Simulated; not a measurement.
Structure: B3Sb2P, ordered on the zincblende lattice (I-4m2) with 6 atoms a cell, at its r2SCAN minimum. The symmetry is I-4m2 (No. 119, tetragonal); a = 3.536 Å, c = 15.139 Å in the conventional setting, 15.77 Å³ an atom. P has 4 B at 2.06 Å; B has 2 P at 2.06 Å and 2 Sb at 2.24 Å; Sb has 4 B at 2.22–2.24 Å; B has 4 Sb at 2.22 Å.

```yaml
crystal:
  lattice:
    - [-1.76784, 1.76784, 7.56964]
    - [1.76784, -1.76784, 7.56964]
    - [1.76784, 1.76784, -7.56964]
  atoms:
    - { symbol: P, position: [0.00000, 0.00000, 0.00000] }
    - { symbol: B, position: [0.57021, 0.07021, 0.50000] }
    - { symbol: Sb, position: [0.66109, 0.66109, 0.00000] }
    - { symbol: B, position: [0.25000, 0.75000, 0.50000] }
    - { symbol: Sb, position: [0.33891, 0.33891, 0.00000] }
    - { symbol: B, position: [0.92979, 0.42979, 0.50000] }
```

3 runs of a plane-wave code on this cell differ in the functional (and in the settings that go with it). Levels are in eV from each run's valence top; v1 is the last filled band, c1 the first empty one.

Run A, mean stress -1.6 GPa (compression positive):

| point | v4 | v3 | v2 | v1 | c1 | c2 |
| --- | --- | --- | --- | --- | --- | --- |
| Γ | -3.10 | -0.34 | 0.00 | 0.00 | 1.62 | 2.03 |
| X | -5.52 | -5.23 | -4.44 | -4.23 | 1.91 | 2.53 |
| P | -5.05 | -4.92 | -4.77 | -4.33 | 2.48 | 2.78 |

Run B, mean stress 0.0 GPa (compression positive):

| point | v4 | v3 | v2 | v1 | c1 | c2 |
| --- | --- | --- | --- | --- | --- | --- |
| Γ | -2.95 | -0.36 | 0.00 | 0.00 | 0.46 | 0.94 |
| X | -5.24 | -4.95 | -4.24 | -4.04 | 0.83 | 1.45 |
| P | -4.78 | -4.68 | -4.55 | -4.13 | 1.39 | 1.65 |

Run C, mean stress -1.5 GPa (compression positive):

| point | v4 | v3 | v2 | v1 | c1 | c2 |
| --- | --- | --- | --- | --- | --- | --- |
| Γ | -3.04 | -0.34 | 0.00 | 0.00 | 0.96 | 1.37 |
| X | -5.44 | -5.15 | -4.39 | -4.18 | 1.25 | 1.87 |
| P | -4.97 | -4.85 | -4.71 | -4.27 | 1.81 | 2.10 |

Task: Match the runs to r2SCAN, HSE06, PBE0.

Result: A is PBE0, B is r2SCAN, C is HSE06. In order of the gap: r2SCAN 0.42, HSE06 0.92, PBE0 1.59 eV. The stress vanishes for r2SCAN, which relaxed the cell.

All values are calculated for a non-magnetic cell, which may be hypothetical.

Spin-orbit coupling is left out, which matters wherever the heavy atoms make up the band edges.

The program warns that its thresholds are loose for a hybrid's stress.

Wall-clock times with 6 atoms in the input: PBE band structure, 11 s; r2SCAN single point, 21 s; PBE relaxation, 46 s; r2SCAN relaxation, 69 s; HSE06 single point, 4.5 min; PBE0 single point, 5.1 min. They ran on 4 threads of Arm Neoverse V1. Launch command: `dft run input.yaml --threads 4 --pin off --max-ram 6451MiB --backend cpu --events-out ev --progress --plain --runs-dir out`. This isn't a like-for-like benchmark. The hosts were shared, and the program was a development build.
